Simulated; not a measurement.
# AsSb: the cell at several levels of theory

An exercise on one series of results from a longer session: the logs are not shown, and one member is left open.

Program: an electronic-structure code. PAW datasets, plane waves, zero pressure. No spin polarisation. The prototype was imposed, so other structures may be more stable.

## The cell

The sheet's in-plane cell has a = 5.260 Å, b = 3.798 Å (γ = 90.0°), and its outermost atoms lie 2.41 Å apart along the normal. Around As lie 2 Sb at 2.54 Å and 1 As at 2.59 Å; around Sb lie 2 As at 2.54 Å and 1 Sb at 2.59 Å.

Structure file:

```cif
data_structure
_symmetry_space_group_name_H-M 'P 1'
_symmetry_Int_Tables_number 1
_cell_length_a 5.2603
_cell_length_b 3.7977
_cell_length_c 19.0000
_cell_angle_alpha 90.000
_cell_angle_beta 90.000
_cell_angle_gamma 90.000
_cell_volume 379.56
loop_
_atom_site_label
_atom_site_type_symbol
_atom_site_fract_x
_atom_site_fract_y
_atom_site_fract_z
_atom_site_occupancy
As1 As 0.09000 0.00000 0.56347 1
Sb1 Sb 0.41000 0.50000 0.56347 1
Sb2 Sb 0.59000 0.50000 0.43653 1
As2 As 0.91000 0.00000 0.43653 1
```
Periodic in the plane only; c spans the vacuum.

Set-up of the first run:

Input file input.yaml:

```yaml
crystal:
  lattice:
    - [5.2602764865, 0.0, 0.0]
    - [0.0, 3.7976630244, 0.0]
    - [0.0, 0.0, 19.0]
  atoms:
    - { symbol: As, position: [0.09, 0.0, 0.5634744531] }
    - { symbol: Sb, position: [0.41, 0.5, 0.5634744531] }
    - { symbol: Sb, position: [0.59, 0.5, 0.4365255469] }
    - { symbol: As, position: [0.91, 0.0, 0.4365255469] }
  periodic: [true, true, false]
kpoints:
  mp_grid: { grid: [4, 6, 1] }
hamiltonian:
  xc: pbe
scf:
  occupations: { method: fermi_dirac, width: 0.02 }
relax:
  f_tol: 0.005
  cell: {}
output:
  write_density: true
  write_potential: true
  elf: true
  volumetric_format: npy
```

Among the steps run: PBE: cell and atoms; r2SCAN: cell and atoms; Relaxation with PBEsol; LDA: cell and atoms; Relaxation with HSE06.

One of the session's tables, all rows but one given; the rest of the session is left out.

```
 level  a (Å)  b (Å)  area (Å²/atom)
   PBE  4.604  4.084           4.701
r2SCAN  4.913  3.945           4.845
PBEsol  4.464  4.026           4.493
   LDA      ?      ?               ?
 HSE06  4.605  4.039           4.650
```

**Question.** Estimate the row for LDA.

As computed: a (Å): 4.406; b (Å): 4.005; area (Å²/atom): 4.411. In the column «a (Å)» it is the lowest.

What this shows: From the start to the first minimum the area moved by -5.9 %. The area runs from LDA (least) to r2SCAN (most), a spread of 9.8 %, or 4.8 % in length if all axes shared it alike. LDA's area lies 6.2 % below PBE's. The meshes differ: PBE 4×6×1, r2SCAN 6×6×1, PBEsol 6×6×1, LDA 6×6×1, HSE06 4×4×1.

Limits of these values: Warnings in the runs' records: band table not solved further, slab cell height set, xc potential rough in thin density.

Wall time of the runs with 4 atoms in the input: PBEsol relaxation, 20 s; LDA relaxation, 24 s; r2SCAN relaxation, 34 s; PBE relaxation, 38 s; HSE06 relaxation, 4.7 min. They ran on one NVIDIA H100 GPU, with 2 threads of AMD EPYC 7R13 (Zen 3). Each time covers all that its run computed. The hosts were shared with other jobs. The program was a development build.
